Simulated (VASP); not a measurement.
Ti7N6: relaxation of the atoms with PBE

Ti7N6, a slab with vacuum:

```xyz
13
Lattice="2.9981 0.0000 0.0000 -1.4991 2.5965 0.0000 0.0000 0.0000 28.6878" Properties=species:S:1:pos:R:3 pbc="T T T"
Ti    0.0000    0.0000    7.0000
Ti    0.0000    1.7310    9.4480
Ti    1.4991    0.8655   11.8959
Ti    0.0000    0.0000   14.3439
Ti    0.0000    1.7310   16.7919
Ti    1.4991    0.8655   19.2398
Ti    0.0000    0.0000   21.6878
N     1.4991    0.8655    8.2240
N     0.0000    0.0000   10.6719
N     0.0000    1.7310   13.1199
N     1.4991    0.8655   15.5679
N     0.0000    0.0000   18.0158
N     0.0000    1.7310   20.4638
```

The cell was built by a generator and needn't be a form met in nature.

```json
{"Program": "VASP 6.6.1", "Task": "relaxation of the atoms", "Functional": "PBE", "Potentials or basis": "VASP PAW PBE potentials, release 64 (Ti_sv, N)", "Cutoff": "520 eV", "k mesh": "17 × 17 × 1", "Occupations": "methfessel-paxton, width 0.1 eV", "Spin": "no spin polarisation", "Further INCAR settings": "ALGO = Normal; EDIFF = 1e-07; IBRION = 2; EDIFFG = -0.01; NSW = 40"}
```

| Item | Value |
| --- | --- |
| Energy gained by relaxing | 13.8 meV/atom |
| Ionic steps | 8 |
| Largest force after relaxing | 0.006 eV/Å |
| Band gap on the k mesh | none (metal or under the smearing width) |

Forces on the atoms (eV/Å):
```
Ti   0.000  0.000 -0.005
Ti   0.000  0.000 -0.003
Ti   0.000  0.000 -0.004
Ti   0.000  0.000  0.000
Ti   0.000  0.000  0.004
Ti   0.000  0.000  0.003
Ti   0.000  0.000  0.005
N    0.000  0.000 -0.005
N    0.000  0.000 -0.006
N    0.000  0.000  0.004
N    0.000  0.000 -0.004
N    0.000  0.000  0.006
N    0.000  0.000  0.005
```

Step by step:
```csv
step,energy change (eV),largest force (eV/Å),pressure (GPa)
1,0.0000,1.1983,-1.17
2,-0.1674,0.2734,-0.19
3,-0.1704,0.2066,-0.01
4,-0.1779,0.0788,0.14
5,-0.1783,0.0503,0.18
6,-0.1788,0.0208,0.18
7,-0.1789,0.0234,0.18
8,-0.1789,0.0062,0.20
```

Final structure:
```
Ti N
1.0
     2.99813    0.00000    0.00000
    -1.49907    2.59646    0.00000
     0.00000    0.00000   28.68779
Ti N
7 6
Cartesian
  -1.4991 2.5965 7.0774
  0.0000 1.7310 9.4119
  1.4991 0.8655 11.9039
  -1.4991 2.5965 14.3439
  0.0000 1.7310 16.7839
  1.4991 0.8655 19.2758
  0.0000 0.0000 21.6104
  1.4991 0.8655 8.1714
  -1.4991 2.5965 10.6657
  0.0000 1.7310 13.1045
  1.4991 0.8655 15.5833
  -1.4991 2.5965 18.0221
  0.0000 1.7310 20.5164
```

Levels at points of the mesh, in eV from the Fermi level:
```csv
k point,band 54,band 55,band 56,band 57,band 58,band 59,band 60,band 61
"(0.00, 0.00, 0.00)",-0.71,-0.50,-0.50,-0.40,-0.13,-0.13,-0.03,0.24
```

It took 54 min on 1 thread of Intel(R) Xeon(R) 6975P-C (Granite Rapids) (shared host), peak memory 0.62 GiB.
